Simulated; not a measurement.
# BeH₂ (C222_1) at 2 levels of theory

One geometry, relaxed with PBE; plane waves with PAW potentials, scalar-relativistic. No spin polarisation. Gaps are the least over mesh and band path; pressure is positive in compression.

Space group C222_1 (No. 20). a = 6.684 Å, b = 7.209 Å, c = 4.048 Å, α = 90.00°, β = 90.00°, γ = 90.00°
```json
{"atom": "Be", "site": "8c", "symmetry": "1", "x": "0.6941", "y": "0.8410", "z": "0.6341"}
{"atom": "H", "site": "8c", "symmetry": "1", "x": "0.6715", "y": "0.6936", "z": "0.4031"}
{"atom": "H", "site": "4a", "symmetry": "2..", "x": "0.7945", "y": "0.0000", "z": "0.5000"}
{"atom": "H", "site": "4b", "symmetry": ".2.", "x": "0.5000", "y": "0.8903", "z": "0.7500"}
```

| level | cutoff (eV) | k mesh | gap (eV) | pressure (GPa) |
| --- | --- | --- | --- | --- |
| PBE | 420 | 6×6×6 | 5.46 | 0.0 |

Problem. What comes out on the same cell with r2SCAN?

Solution.
```
 level  cutoff (eV)  k mesh  gap (eV)  pressure (GPa)
r2SCAN          500   6×6×6      5.96            -0.8
```

It was reached by relaxing an invented guess, and it needn't be the stable form of this composition.

Wall times with 12 atoms in the input, where recorded: PBE cell relaxation, 28 s; PBE single point, 76 s; r2SCAN single point, 2.4 min. They ran on one thread of Arm Neoverse V1. Each time covers all that its run computed. The hosts were shared, and the program was a development build.
